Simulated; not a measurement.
# Thermal properties of HfSiO from its phonons

All numbers below come from DFT PBE+D3(BJ), scalar-relativistic, plane waves, PAW. Cutoff 420 eV, 12×12×6 k-points (Γ-centred), Fermi-Dirac smearing of 0.15 eV. No spin polarisation. Phonons by linear response, acoustic sum rule imposed.

The cell, relaxed at this level:
```yaml
crystal:
  lattice:
    - [3.27645, 0.00000, 0.00000]
    - [0.00000, 3.27645, 0.00000]
    - [0.00000, 0.00000, 7.19933]
  atoms:
    - { symbol: Hf, position: [0.00000, 0.50000, 0.30659] }
    - { symbol: Hf, position: [0.50000, 0.00000, 0.69341] }
    - { symbol: Si, position: [0.00000, 0.00000, 0.00000] }
    - { symbol: Si, position: [0.50000, 0.50000, 0.00000] }
    - { symbol: O, position: [0.00000, 0.50000, 0.60953] }
    - { symbol: O, position: [0.50000, 0.00000, 0.39047] }
```

The cell was built by swapping an element in a database structure (itself possibly hypothetical) and relaxing; it need not be the stable form of this composition. In a metal, frequencies and elastic constants depend on the k mesh and the smearing, soft modes and shear constants most. Spin–orbit coupling is left out, which matters for heavy elements. A semilocal functional can close a gap that the real compound has.

Force constants from linear response on a 4×4×2 q mesh, interpolated to a fine mesh.

Task: What is the zero-point energy per atom?

Result: 52.7 meV.

Task: How large are the vibrational entropy and heat capacity at 300 K?

Result: S = 2.81 k_B and C_V = 2.52 k_B per atom, 84 % of the Dulong–Petit value.

Task: Tabulate them against temperature.

Result:
| T (K) | F_vib (meV/atom) | S (k_B/atom) | C_V (k_B/atom) |
| --- | --- | --- | --- |
| 100 | 50.6 | 0.72 | 1.18 |
| 200 | 39.4 | 1.86 | 2.11 |
| 300 | 19.1 | 2.81 | 2.52 |
| 400 | -8.4 | 3.56 | 2.71 |
| 500 | -41.8 | 4.18 | 2.80 |
| 600 | -80.1 | 4.69 | 2.86 |
| 700 | -122.5 | 5.14 | 2.90 |
| 800 | -168.5 | 5.52 | 2.92 |
| 900 | -217.6 | 5.87 | 2.94 |
| 1000 | -269.5 | 6.18 | 2.95 |

Cost: 1 run of about 110 core-minutes, on Intel Xeon Platinum 8375C (Ice Lake) (shared hosts).